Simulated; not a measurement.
Computed with DFT PBE, scalar-relativistic, plane waves, PAW. All cells share a 420 eV cutoff and Γ-centred k meshes spaced at most about 0.3 Å⁻¹ (about 0.25 or finer for metals, 2π included). No spin polarisation in the final relaxations.

All energies are static (0 K, no zero-point motion). All come from trial cells, and lower structures may exist.

Question: Order these relaxed structures of Ge2Sb2Se by energy, lowest first, with the energy over the lowest of them.
A. Space group P4/mmm (No. 123), tetragonal, a = 4.113 Å, c = 8.467 Å. Ge is surrounded by 1 Se at 2.43 Å and 4 Sb at 2.94 Å; around Sb lie 1 Sb at 2.82 Å and 4 Ge at 2.94 Å; around Se lie 2 Ge at 2.43 Å.
B. Space group I4/mmm (No. 139), tetragonal, a = 5.462 Å, c = 8.793 Å. Ge has 4 Sb at 2.83 Å; around Sb lie 4 Ge at 2.83 Å, 1 Se at 2.93 Å and 1 Sb at 2.94 Å; Se has 2 Sb at 2.93 Å.
C. Space group P-3m1 (No. 164), trigonal, a = 4.014 Å, c = 8.898 Å. Ge is surrounded by 3 Se at 2.86 Å and 3 Sb at 2.89 Å; around Sb lie 3 Ge at 2.89 Å and 3 Sb at 3.13 Å; around Se lie 6 Ge at 2.86 Å.
D. Space group Cmmm (No. 65), orthorhombic, a = 3.786 Å, b = 18.866 Å, c = 3.388 Å. Around Ge lie 4 Se at 2.95 Å, 1 Ge at 3.00 Å, 4 Sb at 3.29 Å, 2 Ge at 3.39 Å and 2 Ge at 3.79 Å; Sb is surrounded by 2 Sb at 2.96 Å, 4 Ge at 3.29 Å, 2 Sb at 3.39 Å, 1 Se at 3.58 Å and 2 Sb at 3.79 Å; Se is surrounded by 8 Ge at 2.95 Å, 2 Se at 3.39 Å, 2 Sb at 3.58 Å and 2 Se at 3.79 Å.

Answer: C (0 meV/atom), A (66 meV/atom), D (122 meV/atom), B (138 meV/atom). Forms: C P-3m1; A P4/mmm; D Cmmm; B I4/mmm. Counting Ge or Sb atoms around Se (for each partner element, those within 1.25 times its shortest distance or 1.15 times the sum of covalent radii, where it is the nearest in units of that sum or under 1.3; the shortest distance is added where it exceeds 1.18 times the sum of covalent radii): C has Se 6 from 2.9 Å; A has Se 2; D has Se 8 from 2.9 Å; B has Se 2. A holds Sb–Sb pairs (shortest 2.82 Å); D holds Sb–Sb chains (shortest 2.96 Å); B holds Sb–Sb pairs (shortest 2.94 Å) (bonds between like non-metal atoms; other contacts aren't counted). Even the lowest lies +0.10 eV/atom against the elements.

Spin–orbit coupling, which can matter for Sb, is left out. Cells relaxed within their symmetry can be saddle points. Some structure types and database cells were kept out of the candidates from the start, so a known form may be missing.

Of two of the runs behind this (PBE cell relaxation; inputs of 5 atoms), the shorter needed 3.6 min of wall time and the longer 6.3 min, on one thread of Intel Xeon Platinum 8259CL (Skylake/Cascade Lake). Launch command: `dft run input.yaml --threads 1 --pin off --max-ram 2560MiB --backend cpu --events-out ev --progress --plain --runs-dir out`. The hosts were shared, so the times are rough. The program was a development build.
